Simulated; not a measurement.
Computed with DFT PBE, scalar-relativistic, plane waves, PAW. Cutoff 420 eV, Γ-centred meshes of about 0.25 Å⁻¹ or finer for metals and 0.3 Å⁻¹ for insulators (2π included), Gaussian smearing. No spin polarisation.

Temperature and zero-point effects are left out.

Compare these two cells of Zr2Si4GePd, each relaxed at this level.

A. Space group I-42m (No. 121), tetragonal, a = 5.966 Å, c = 7.460 Å. Zr has 8 Si at 2.84–2.85 Å, 2 Ge at 2.98 Å and 2 Pd at 2.98 Å; Si has 1 Pd at 2.52 Å, 1 Ge at 2.53 Å, 4 Zr at 2.84–2.85 Å, 4 Si at 3.04 Å, 1 Ge at 3.13 Å and 1 Pd at 3.14 Å; Ge is surrounded by 4 Si at 2.53 Å, 4 Zr at 2.98 Å and 4 Si at 3.13 Å; Pd has 4 Si at 2.52 Å, 4 Zr at 2.98 Å and 4 Si at 3.14 Å.

B. Space group Pmmn (No. 59), orthorhombic, a = 3.654 Å, b = 3.876 Å, c = 19.543 Å. Around Zr on its first site lie 6 Si at 2.79–2.81 Å and 4 Pd at 3.08 Å; around Zr on its second site lie 6 Si at 2.80–2.85 Å and 4 Ge at 3.09 Å; around Si on its first site lie 4 Pd at 2.44–2.45 Å and 4 Si at 2.67 Å; Ge has 3 Si at 2.44–2.56 Å, 4 Zr at 3.09 Å and 2 Si at 3.10 Å; Pd is surrounded by 5 Si at 2.38–2.45 Å and 4 Zr at 3.08 Å; 3 more sites not described.

**Question.** Which is lower in energy, and by how much?

**Answer.** B is lower, by 29 meV/atom. A has space group I-42m (No. 121), 16.6 Å³/atom and no gap on its mesh; B has space group Pmmn (No. 59), 17.3 Å³/atom and no gap. Counting Pd, Si or Zr atoms around Ge (for each partner element, those within 1.25 times its shortest distance or 1.15 times the sum of covalent radii, where it is the nearest in units of that sum or under 1.3; a plus sign parts groups by distance over the sum of covalent radii), A has Ge 8+4 and B has Ge 7. B holds Si–Si chains (shortest 2.34 Å); in A the shortest Si–Si distance is 3.04 Å. The lower one is the more open, so pressure narrows the difference. Both come from trial cells of a structure search.

The k mesh leaves some 4 meV/atom of noise in the energy of each metallic cell. Trial moments fell under 0.15 μB along the way in I-42m and Pmmn; another start might hold them. Cells relaxed within their symmetry can be saddle points.

Wall-clock times with 8 to 16 atoms in the input, where recorded: PBE single point (2 runs), 21 to 61 s each on one thread; PBE cell relaxation (2 runs), 2 to 2.4 min each on 1 to 4 threads. They ran on Intel Xeon Platinum 8259CL (Skylake/Cascade Lake) or Intel Xeon Platinum 8488C (Sapphire Rapids). Launch command of the longest: `dft run input.yaml --threads 1 --pin off --max-ram 2560MiB --backend cpu --events-out ev --progress --plain --runs-dir out`. The times give a sense of scale, and aren't a controlled comparison. The hosts were shared, and the program was a development build.
